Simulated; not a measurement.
# What DFT gives for TiCr

```
Ti Cr
1.0
     0.00000    4.09853    0.00000
     4.93695   -2.04927    3.45106
     4.93647    2.04927   -3.45106
Ti Cr
5 5
Direct
  0.00000 0.00000 0.00000
  0.01600 0.27200 0.24000
  0.98400 0.72800 0.76000
  0.33700 0.44600 0.77200
  0.66300 0.55400 0.22800
  0.00000 0.50000 0.50000
  0.69800 0.85300 0.45700
  0.30200 0.14700 0.54300
  0.39500 0.77700 0.98700
  0.60500 0.22300 0.01300
```

Single point with LDA, no spin polarisation. Cutoff 420 eV, PAW datasets, 5×5×5 Γ-centred k mesh, fermi-dirac filling (width 0.1 eV).

**Charges.** Bader charges in e: Ti +0.35 to +0.58, Cr -0.61 to -0.36. In the mean Ti gives up most and Cr takes most.
**Contacts.** Ti–Cr at 2.41 Å: least valence density 0.38 e/Å³ and ELF 0.21 there. Ti–Ti at 2.53 Å: least valence density 0.31 e/Å³ and ELF 0.15 there. Cr–Cr at 2.74 Å: least valence density 0.30 e/Å³ and ELF 0.48 there. Both are smooth PAW fields, read partly inside the augmentation spheres.
**Forces.** The largest is on Ti2 (and as large on other atoms): 1.23 eV/Å, components (0.96, 0.00, -0.78). It makes 75° with the line to a nearest neighbour, Cr7 at 2.41 Å.
**Electronic structure.** It is a metal, with about 16 states/eV a cell as the mean within 0.25 eV of the Fermi level, mostly Cr d (65 %) and Ti d (27 %).
**Formation energy.** 0.70 eV an atom against the elements' usual phases (free molecules for gases, crystals otherwise, with no correction for O₂ or N₂), so at this geometry it isn't bound against them. Relaxing would lower it.

Origin: a known structure type with other elements, at an estimated volume, so it need not be a known compound. Caveats: no spin polarisation, so a magnetic state may lie lower; the k mesh is coarse if the cell is a metal.

Cost: the run behind this (10 atoms in its input) took 3 min of wall time on one thread (processor not recorded). The program was a development build.
